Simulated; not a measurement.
## LaBi2Au: Cu on a Bi site

Level of theory: r2SCAN, no spin polarisation, scalar-relativistic; plane waves to 500 eV (PAW set soft_2), k-mesh 2×2×2 shifted by half a step.

The relaxed host crystal (Kohn–Sham gap 0.21 eV on this mesh):

```
CELL_PARAMETERS angstrom
4.69036 0.00000 0.00000
0.00000 4.69036 0.00000
0.00000 0.00000 10.24407
ATOMIC_POSITIONS crystal
La 0.50000 0.00000 0.26261
La 0.00000 0.50000 0.73739
Au 0.00000 0.00000 0.50000
Au 0.50000 0.50000 0.50000
Bi 0.00000 0.00000 0.00000
Bi 0.50000 0.50000 0.00000
Bi 0.50000 0.00000 0.67867
Bi 0.00000 0.50000 0.32133
```

Supercell of 32 atoms, rows of the matrix [[2,0,0],[0,-2,0],[0,0,-1]] times the cell vectors; Cu on a Bi site at (0.000, 0.000, 0.000) in fractions of the cell above. Atoms are relaxed at the host's cell, from a start shaken by 0.03 Å near the defect.

Distances from the Cu atom (Å), by shell of the perfect crystal:

```
shell  perfect crystal    relaxed, charge 0
 4 Bi             3.32  3.02 (3.01 to 3.03)
 4 La             3.57                 3.62
 4 Bi             4.04                 3.95
```

```json
{"charge": "0", "gap of the cell on the mesh (eV)": "0.08"}
```

Formation energy of the neutral defect: 1.32 eV, taking atoms from and to the elements' standard states (no corrections for gases), so it belongs to those chemical potentials alone.

Caveats: small supercell, so energies and levels can be off by tenths of an eV; one random start near the defect, so other minima are possible.

Wall time of the runs, where recorded: r2SCAN single point (32 atoms), 6.1 s; r2SCAN cell relaxation (2 runs, 8 atoms), 27 to 53 s each; r2SCAN relaxation (32 atoms), 3.7 min. They ran on 8 threads of Intel Xeon Platinum 8488C (Sapphire Rapids). Launch command: `dft run input.yaml --threads 8 --pin off --max-ram 14336MiB --backend cpu --events-out ev --progress --plain --runs-dir out`. Each time covers all that its run computed. The machines were shared, and the program was a development build.
